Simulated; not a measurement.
This input for ThS (wurtzite structure) was spoiled on purpose:

```yaml
crystal:
  lattice:
    - [3.716542804256, -2.886754659323e-11, 0.0]
    - [-1.858271402103, 3.218620482752, 0.0]
    - [0.0, 0.0, 8.9686394417]
  atoms:
    - { symbol: Th, position: [0.6666666666667, 0.3333333333333, -0.0373897119] }
    - { symbol: Th, position: [0.3333333333333, 0.6666666666667, 0.4626102881] }
    - { symbol: S, position: [0.6666666666667, 0.3333333333333, 0.6625897119] }
    - { symbol: S, position: [0.3333333333333, 0.6666666666667, 0.1625897119] }
basis:
  ecutwfc: 420
  ecutrho_ratio: 4
kpoints:
  mp_grid: { grid: [10, 10, 4] }
hamiltonian:
  xc: lda
scf:
  occupations: { method: gaussian, width: 0.05 }
  mixing: { algorithm: anderson, beta: 1.5, ndim: 1, preconditioner: none }
  max_iter: 80
output:
  forces: true
  stress: true
```

Launched as:
```sh
dft run input.yaml --threads 4 --pin off --max-ram 4096MiB --backend cpu --events-out ev --progress --plain --runs-dir out
```

**Question.** What is wrong with it?

**Answer.** Mixing far too strong. Against the sound input: scf.mixing: {"algorithm": "anderson", "beta": 1.5, "ndim": 1, "preconditioner": "none"} (the cap on iterations is only a precaution).

What the program printed:

```
Error: invalid value for `scf.mixing.beta`: must be finite and in (0, 1]; got 1.5
```

The input was refused before any iteration. Run time: 0.03 s on 4 threads of Arm Neoverse N1, on a shared host, peak memory 0.031 GiB. The run before the change (LDA, 420 eV, 10×10×4 mesh) gave:

| run | P (GPa) | gap on the mesh (eV) | cell moment (μB) | largest force component (eV/Å) |
| --- | --- | --- | --- | --- |
| sound | 0.0 | metal | – | 0.002 |

This is a trial structure; measured cells of the compound in the Crystallography Open Database are in space group Fm-3m (rock salt).
